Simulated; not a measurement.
## Sr2TeS (ordering on rocksalt) under strain

Sr2TeS as one 4-atom ordering (P4/mmm) on the rocksalt lattice, relaxed with r2SCAN in a PAW code. Space group P4/mmm (No. 123), tetragonal; conventional cell a = 4.533 Å, c = 6.414 Å, 32.95 Å³ an atom. S is surrounded by 6 Sr at 3.21 Å; Sr is surrounded by 4 Te at 3.21 Å and 2 S at 3.21 Å; Te is surrounded by 6 Sr at 3.21 Å; Sr is surrounded by 4 S at 3.21 Å and 2 Te at 3.21 Å.

The axes x, y and z are those of this cell:
```xyz
4
Lattice="4.5334 0.0000 0.0000 0.0000 4.5334 0.0000 0.0000 0.0000 6.4137" Properties=species:S:1:pos:R:3 pbc="T T T"
S     0.0000    0.0000    0.0000
Sr    0.0000    0.0000    3.2069
Te    2.2667    2.2667    3.2069
Sr    2.2667    2.2667    0.0000
```

Unstrained: With PBE the gap is 1.967 eV and direct, at Γ. With r2SCAN the gap is 2.376 eV and direct, at Γ. The HSE06 gap is direct at Γ: 2.770 eV. Meshes: PBE 6×6×4, r2SCAN 6×6×4, HSE06 4×4×4. Strains are changes of length per length. After each strain the atoms were relaxed again with r2SCAN within the symmetry that the strain leaves, so tilts or polar shifts that break it weren't tested; points keep the names that they have in the unstrained zone. (Calculated; spin-unpolarised; the phase may be known or hypothetical.)

Changes of the least gap in eV (an overlap counts as a negative gap):
```json
{"strain": "biaxial -5.6 % in x and y, z held", "volume change (%)": "-10.9", "space group": "P4/mmm", "PBE": "-0.417", "r2SCAN": "-0.419", "HSE06": "-0.446", "energy rise, r2SCAN (meV/atom)": "87.5"}
```

Biaxial -5.6 % in x and y, z held. HSE06: the gap goes from 2.770 to 2.324 eV (-0.446 eV). Stress change with r2SCAN, compression positive: xx +8.94, yy +8.94, zz +1.64 GPa.

Spin-orbit coupling is left out, which matters wherever the heavy atoms make up the band edges.

The meshes of the hybrids are coarse, so their gaps aren't converged to the digits shown.

Wall-clock times with 4 atoms in the input: PBE single point, 5 s on 4 threads; PBE band structure, 14 s on 2 threads; r2SCAN single point (2 runs), 8.6 to 22 s each on 2 to 4 threads; PBE relaxation, 22 s on 2 threads; r2SCAN relaxation, 52 s on 2 threads; HSE06 single point (2 runs), 3.4 to 3.7 min each on 2 to 4 threads. They ran on Arm Neoverse N1 (where recorded). Launch command of the longest: `dft run input.yaml --threads 4 --pin off --max-ram 3686MiB --backend cpu --events-out ev --progress --plain --runs-dir out`. This isn't a like-for-like benchmark. Some hosts were shared, and the program was a development build.
